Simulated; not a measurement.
A plane-wave DFT run (scalar-relativistic PAW potentials unless the input names others): input and command.

```yaml
crystal:
  lattice:
    - [3.6348923164, 0.0, 0.0]
    - [-1.8174461582, 3.147909086, 0.0]
    - [0.0, 0.0, 3.2589747561]
  atoms:
    - { symbol: Sn, position: [0.0, 0.0, 0.0] }
    - { symbol: H, position: [0.3333333333, 0.6666666667, 0.2141193162] }
    - { symbol: H, position: [0.6666666667, 0.3333333333, 0.7858806838] }
basis:
  ecutwfc: 420
kpoints:
  mp_grid: { grid: [12, 12, 16] }
hamiltonian:
  xc: pbe
scf:
  occupations: { method: gaussian, width: 0.1 }
  lower_state_search: "off"
  n_extra_bands: 8
output:
  forces: true
  eigenvalues: true
  stress: true
```

```bash
dft run input.yaml --threads 1 --pin off --max-ram 2560MiB --backend cpu --events-out ev --progress --plain --runs-dir out
```

Abridged log:
```
scf.n_extra_bands = 8 over 8 filled bands (N_el = 16.0): the run solves 16 bands
Pseudopotentials: kind: paw
Pseudopotential: Sn, paw, valence charge 14, recommended cutoff 420 eV (normal)
Pseudopotential: H, paw, valence charge 1, recommended cutoff 420 eV (normal)
Functional definition: PBE
Crystal: 3 atoms, lattice volume = 37.290 Å³
Basis set: ecut = 420 eV, 719 PW (Γ), exchange–correlation on 50×50×48 points (8 copies of the dense FFT grid, shifted against one another)
Bands: 16, of which v1, the nominal top of the filled ones, is band 8 counted from 1 (7 counted from 0)
Symmetry: 12 space group operations
Space group: P-3m1 (ITA 164), of the structure as read, at distance tolerance 3.3e-5 Å
k-points: 255 of 2304
Initial density: superposition of atomic densities (neutral atoms: chi_scale 0, normalization atom), corrected by the library's trained network
Initial wavefunctions: pseudopotential atomic-orbital guess
Functional: x = pbe(κ = 0.804, μ = 0.21951497), c = pbe(β = 0.06672455)
SCF iter   1: F=—  HF=-6054.512643 eV  |F-HF|=—  |Δ(HF+E_count)|=         —  Δρ=1.70e-3  dr2=1.43e-3  ethr=1.77e-3  ⟨swp⟩=5.0  Hψ=21281  notcnv=0  defer=367
SCF iter   2: F=—  HF=-6054.512189 eV  |F-HF|=—  |Δ(HF+E_count)|=   4.54e-4  Δρ=1.13e-3  dr2=6.65e-4  ethr=8.92e-6  ⟨swp⟩=2.5  Hψ=7536  notcnv=0  defer=386
SCF iter   3: F=—  HF=-6054.512321 eV  |F-HF|=—  |Δ(HF+E_count)|=   1.32e-4  Δρ=7.38e-4  dr2=1.93e-4  ethr=4.16e-6  ⟨swp⟩=2.0  Hψ=5211  notcnv=0  defer=386
SCF iter   4: F=—  HF=-6054.512240 eV  |F-HF|=—  |Δ(HF+E_count)|=   8.05e-5  Δρ=3.08e-4  dr2=3.06e-5  ethr=1.20e-6  ⟨swp⟩=2.1  Hψ=5286  notcnv=0  defer=386
SCF iter   5: F=—  HF=-6054.512224 eV  |F-HF|=—  |Δ(HF+E_count)|=   1.64e-5  Δρ=3.06e-5  dr2=1.53e-7  ethr=1.91e-7  ⟨swp⟩=2.0  Hψ=5243  notcnv=0  defer=386
SCF iter   6: F=—  HF=-6054.512224 eV  |F-HF|=—  |Δ(HF+E_count)|=   5.50e-7  Δρ=2.00e-5  dr2=1.28e-7  ethr=6.25e-10  ⟨swp⟩=8.7  Hψ=19159  notcnv=0
SCF iter   7: F=-6054.512224 eV  HF=-6054.512224 eV  |F-HF|=2.26e-8  |Δ(HF+E_count)|=   7.23e-8  Δρ=7.46e-6  dr2=1.51e-8  ethr=6.25e-10  ⟨swp⟩=3.1  Hψ=12883  notcnv=0
SCF 1 converged in 7 iterations: F = -6054.512224 eV  dr2 = 1.51e-8
SCF converged after 7 iterations
Free energy (F): -6054.512224 eV
Harris-Foulkes:  -6054.512224 eV  (|F-HF|=2.26e-8)
Internal energy: -6054.511049 eV  (E = F + TS)
E sigma→0 (E₀):  -6054.511637 eV
Entropy (-TS):   -0.001175 eV (-0.392 meV/atom)
Fermi energy:    7.679082 eV
--- Forces (eV/Å), atoms counted from 1 ---
  atom   1  Sn     0.00000000     0.00000000     0.00000000
  atom   2  H      0.00000000     0.00000000     0.00078472
  atom   3  H      0.00000000     0.00000000    -0.00078472
--- Stress (GPa, compression-positive) ---
       -0.003218       0.000000       0.000000
        0.000000      -0.003218       0.000000
        0.000000       0.000000       0.009718
  P = ⅓ Tr σ = 0.0011 GPa (0.011 kbar)
```

Apart from outputs and the relaxation, which only the reference makes, the input differs from a reference run on usual settings in scf.lower_state_search: not typed → "off"; scf.n_extra_bands: not typed → 8. The reference, at the same geometry, ended its own course with pressure 0.00 GPa, largest force 0.001 eV/Å, no gap on the mesh. This run converged in 7 SCF iterations with an energy at zero smearing within 0.01 meV/atom of the reference's, pressure 0.00 GPa, largest force 0.001 eV/Å, no gap on the mesh.

The run took 3.8 s on 1 thread of Intel(R) Xeon(R) 6975P-C (Granite Rapids) (shared host), peak memory 0.43 GiB.